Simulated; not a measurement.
Two states of SrCrF$_{6}$

```xyz
8
Lattice="3.7140 2.1629 2.4567 -3.6311 2.1648 2.3273 0.0431 -4.1883 2.2681" Properties=species:S:1:pos:R:3 pbc="T T T"
Sr    0.0550    0.0957    3.5042
F    -2.2852    1.4246    3.2941
F     0.0725   -2.6478    3.2721
F     2.3801    1.4186    3.3970
F     2.4075   -1.2982    3.7202
F    -2.2124   -1.2368    3.6657
F     0.0446    2.7532    3.8204
Cr    0.1511    0.1404    7.0174
```

Method: r2SCAN, with U = 4.31 eV and J = 0.84 eV on Cr d (all-electron-ortho-atomic projectors); PAW, plane waves to 500 eV, 4×4×4 (shifted by 0.5, 0, 0.5 steps) mesh, cold occupations (width 0.1732 eV), atoms fixed.

State A: no moments (no spin polarisation). State B: Cr8 up (collinear spin).

Compare the two self-consistent states.

State B is lower by 308.7 meV an atom at zero smearing.

```tsv
state	free energy (meV/atom)	largest moment in a small sphere (μB)	net moment (μB/cell)	gap on mesh (eV)	pressure (GPa)	largest force (eV/Å)
A	308.7	0.00	0.00	0.78	-3.5	0.82
B	0.0	1.60	2.00	1.80	-2.9	1.13
```

Origin: a cell with some sites substituted, so it need not be a known compound. Caveats: an odd or shifted mesh can miss the band edges, so this level's true gap may be smaller; wide smearing.

Of two timed runs behind this (inputs of 8 atoms), the shorter needed 78 s of wall time and the longer 89 s, on 2 threads (processor not recorded). The program was a development build.
